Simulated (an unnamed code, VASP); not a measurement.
## Two plane-wave programs on Mn

INCAR

```
SYSTEM = Mn
PREC     = Accurate       ! precision mode
ENCUT    = 520            ! plane-wave cutoff, eV
EDIFF    = 1E-7           ! SCF threshold, eV
ISMEAR   = -1             ! smearing method
SIGMA    = 0.1            ! smearing width, eV
LREAL    = .FALSE.        ! projectors in reciprocal space
LASPH    = .TRUE.         ! aspherical terms in the spheres
NELM     = 100            ! most SCF steps
ALGO     = Normal         ! electronic algorithm
ISIF     = 2              ! what is computed and relaxed
LWAVE    = .FALSE.        ! write WAVECAR
LCHARG   = .TRUE.         ! write CHGCAR
LELF     = .TRUE.         ! ELF
LVHAR    = .TRUE.       
NBANDS   = 12             ! bands
```

KPOINTS

```
Automatic mesh
0
G
  18 18 18
  0 0 0
```

The input POSCAR:

```
Mn
1.0
   -1.3632514138      1.3632514138      1.3632514138
    1.3632514138     -1.3632514138      1.3632514138
    1.3632514138      1.3632514138     -1.3632514138
Mn
1
Direct
    0.0000000000      0.0000000000      0.0000000000
```

Input for the unnamed code:

```yaml
crystal:
  lattice:
    - [-1.3632514138, 1.3632514138, 1.3632514138]
    - [1.3632514138, -1.3632514138, 1.3632514138]
    - [1.3632514138, 1.3632514138, -1.3632514138]
  atoms:
    - { symbol: Mn, position: [0.0, 0.0, 0.0] }
hamiltonian:
  xc: lda
  pseudopotentials:
    kind: paw
    paw:
      Mn: "pseudopotentials/Mn.paw"
basis:
  ecutwfc: 420
  fft_grid_basis: typed
kpoints:
  mp_grid: { grid: [18, 18, 18], shift: [0, 0, 0] }
magnetization:
  spin_polarized: false
scf:
  occupations: { method: fermi_dirac, width: 0.1 }
  lower_state_search: "off"
output:
  stress: true
```

Alike in both runs: task single point; functional LDA; k mesh 18 × 18 × 18; occupations fermi-dirac, width 0.1 eV; no spin polarisation.

|  | VASP | unnamed code |
| --- | --- | --- |
| version | VASP 6.6.1 | unnamed code |
| potentials or method | VASP PAW LDA potentials, release 64 (Mn_pv) | plane waves (420 eV) with PAW, scalar-relativistic |
| plane-wave cutoff (eV) | 520 | 420 |
| valence electrons in the cell | 13 | 15 |

|  | VASP | unnamed code | unnamed code less VASP |
| --- | --- | --- | --- |
| pressure (GPa) | 0.3 | -0.1 | -0.43 |

The two sets of potentials don't hold the same shells in valence. The unnamed code warned: «pseudo_functional_mismatch».

Caveats: the run has no spin polarisation. Spin polarisation is off, so any magnetic state and its effect on volume and gap are missing.
